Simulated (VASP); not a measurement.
# BeS: relaxation of the cell

BeS, F-43m (no. 216), 2 atoms in the cell. RevPBE; PAW potentials S_GW, Be_sv_GW (PBE set).

What the run is for: choice of potentials; Relaxation passes: 2.

## Input

INCAR.step1:
```
SYSTEM = BeS
GGA = RE ; ISMEAR = 0
SIGMA = 0.03 ; LWAVE = .False.
LCHARG = .False. ; NSW = 60
PREC = Accurate ; LASPH = .True.
LREAL = .False. ; ALGO = Normal
EDIFF = 1E-7 ; NELM = 120
GGA_COMPAT = .False. ; IBRION = 2
ISIF = 3 ; EDIFFG = -0.005
NELMIN = 4 ; ENCUT = 810
EFERMI = MIDGAP
```

INCAR.step3, as INCAR.step1 but for:
```
- NSW = 60
- IBRION = 2
- ISIF = 3
- EDIFFG = -0.005
- NELMIN = 4
+ ISIF = 2
```

KPOINTS:
```
k-points
0
Gamma
  8 8 8
```

POSCAR.step1:
```
BeS
1.0
    0.0000000000      2.4250000000      2.4250000000
    2.4250000000      0.0000000000      2.4250000000
    2.4250000000      2.4250000000      0.0000000000
S Be
1 1
Direct
    0.7500000000      0.7500000000      0.7500000000
    0.0000000000      0.0000000000      0.0000000000
```

Commands (each step's output is kept before the next begins):
```
cat potpaw_PBE.64/S_GW/POTCAR potpaw_PBE.64/Be_sv_GW/POTCAR > POTCAR
cp INCAR.step1 INCAR
cp POSCAR.step1 POSCAR
mpirun -np 1 vasp_std > vasp.out
cp CONTCAR POSCAR
mpirun -np 1 vasp_std > vasp.out
cp CONTCAR POSCAR
cp INCAR.step3 INCAR
mpirun -np 1 vasp_std > vasp.out
```

## Result

- Volume (A^3): 29.530
- Pressure left (GPa): -0.01
- Ionic steps: 4
- SCF steps in all: 60

Ionic steps (each pass sets up its plane waves anew for its first cell):

| Pass | Step | Energy (eV) | Volume (A^3/atom) | Pressure (GPa) | SCF steps |
|---|---|---|---|---|---|
| 1 | 1 | -16.79917 | 14.2605 | 3.30 | 14 |
| 1 | 2 | -16.80885 | 14.8755 | -0.65 | 10 |
| 1 | 3 | -16.80931 | 14.7649 | 0.00 | 8 |
| 2 | 4 | -16.80993 | 14.7649 | -0.01 | 14 |

The volume after each pass is 14.7649, 14.7649 A^3/atom.

VASP 6.6.1 took 52 s on 1 core (Intel Xeon Platinum 8488C (Sapphire Rapids)), a shared host.
